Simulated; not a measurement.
## EuCd, relaxed from a CsCl-type start to space group P4/mmm (read at 0.02 Å)

Method: PBE, scalar-relativistic; collinear spin; PAW, 420 eV, Γ-centred 10×10×5 mesh, 0.05 eV Gaussian smearing. The datasets are the program's generated set soft_2.

```cif
data_structure
_symmetry_space_group_name_H-M 'P 1'
_symmetry_Int_Tables_number 1
_cell_length_a 3.9014
_cell_length_b 5.5757
_cell_length_c 7.8852
_cell_angle_alpha 45.000
_cell_angle_beta 90.000
_cell_angle_gamma 90.000
_cell_volume 121.29
loop_
_atom_site_label
_atom_site_type_symbol
_atom_site_fract_x
_atom_site_fract_y
_atom_site_fract_z
_atom_site_occupancy
Eu1 Eu 0.00000 0.00000 0.00000 1
Cd1 Cd 0.50000 0.50000 0.00000 1
Eu2 Eu 0.00000 0.00000 0.50000 1
Cd2 Cd 0.50000 0.50000 0.50000 1
```

The structure was built from a prototype; whether the compound forms in it isn't claimed.

Magnetic state: antiferromagnetic, site spin moments Eu 6.89, -6.89 μB.

Question: Which orbitals carry the states at the Fermi level, and how many states are there?

Answer: Within 0.1 eV of it: Eu 4f 46 %, Eu 5d 45 % (shares among the projected shells). The Fermi level sits on a steep edge: the density of states is 6.0, 3.4 and 2.7 states/eV per cell at −0.1, 0 and +0.1 eV.

Density of states (tetrahedra, averaged over 0.3 eV; states/eV per cell of 4 atoms; energy in eV from the Fermi level; projections on Löwdin-orthogonalised atomic orbitals, summed over sites):

```
    E  total  Eu 4f up  Eu 4f down  Eu 5d up  Eu 5d down  Cd 5s
-6.10    0.0       0.0         0.0       0.0         0.0    0.0
-5.80    0.2       0.0         0.0       0.0         0.0    0.1
-5.50    0.4       0.0         0.0       0.0         0.0    0.2
-5.20    0.5       0.0         0.0       0.0         0.0    0.2
-4.90    0.7       0.0         0.0       0.0         0.0    0.3
-4.60    0.9       0.0         0.0       0.0         0.0    0.4
-4.30    1.0       0.0         0.0       0.1         0.1    0.5
-4.00    1.3       0.0         0.0       0.1         0.1    0.7
-3.70    1.9       0.0         0.0       0.2         0.2    1.1
-3.40    3.2       0.0         0.0       0.6         0.6    1.7
-3.10    1.7       0.0         0.0       0.4         0.4    0.8
-2.80    0.8       0.0         0.0       0.2         0.2    0.3
-2.50    0.5       0.0         0.0       0.1         0.1    0.2
-2.20    0.5       0.0         0.0       0.1         0.1    0.1
-1.90    0.6       0.0         0.0       0.1         0.1    0.1
-1.60    0.9       0.0         0.0       0.2         0.2    0.1
-1.30    1.3       0.0         0.0       0.3         0.3    0.1
-1.00    2.8       0.1         0.1       0.8         0.8    0.1
-0.70    5.3       0.7         0.7       1.3         1.3    0.1
-0.40   40.7      19.2        19.2       0.7         0.7    0.1
-0.10    8.5       2.8         2.8       0.9         0.9    0.1
 0.20    2.5       0.2         0.2       0.7         0.7    0.1
 0.50    3.3       0.1         0.1       1.1         1.1    0.1
 0.80    4.6       0.1         0.1       1.8         1.8    0.1
 1.10    2.1       0.0         0.0       0.9         0.9    0.1
 1.40    1.6       0.0         0.0       0.6         0.6    0.1
 1.70    4.8       0.1         0.1       1.7         1.7    0.2
 2.00    5.3       0.1         0.1       1.9         1.9    0.2
 2.30    5.0       0.1         0.1       1.8         1.8    0.1
 2.60    4.3       0.1         0.1       1.5         1.5    0.1
 2.90    3.9       0.1         0.1       1.2         1.2    0.1
 3.20    3.7       0.2         0.2       1.3         1.3    0.1
 3.50    4.6       0.4         0.4       1.5         1.5    0.1
 3.80    4.8       0.7         0.7       1.1         1.1    0.1
 4.10    7.5       2.5         2.5       0.7         0.7    0.2
 4.40   34.6      15.8        15.8       1.0         1.0    0.1
 4.70    7.2       2.0         2.0       1.1         1.1    0.2
 5.00    2.9       0.4         0.4       0.6         0.6    0.3
 5.30    2.3       0.2         0.2       0.3         0.3    0.4
 5.60    3.6       0.2         0.2       0.7         0.7    0.5
 5.90    5.1       0.1         0.1       1.1         1.1    0.8
```

Without a U the 4f levels of Eu lie too near the Fermi level, so their share of the states there, and what hangs on it, is overstated. These numbers lack spin–orbit coupling. The run wasn't fully tested for a lower electronic state. Site moments are of spin, integrated over atomic spheres.

The run behind this (4 atoms in its input, 2 SCF iterations) took 4.4 min of wall time on 2 threads of Arm Neoverse V2, with a peak memory of 2.1 GiB. Launch command: `dft run input.yaml --threads 2 --pin off --max-ram 2662MiB --backend cpu --events-out ev --progress --plain --runs-dir out`. The host was shared, so the time is rough. The program was a development build.
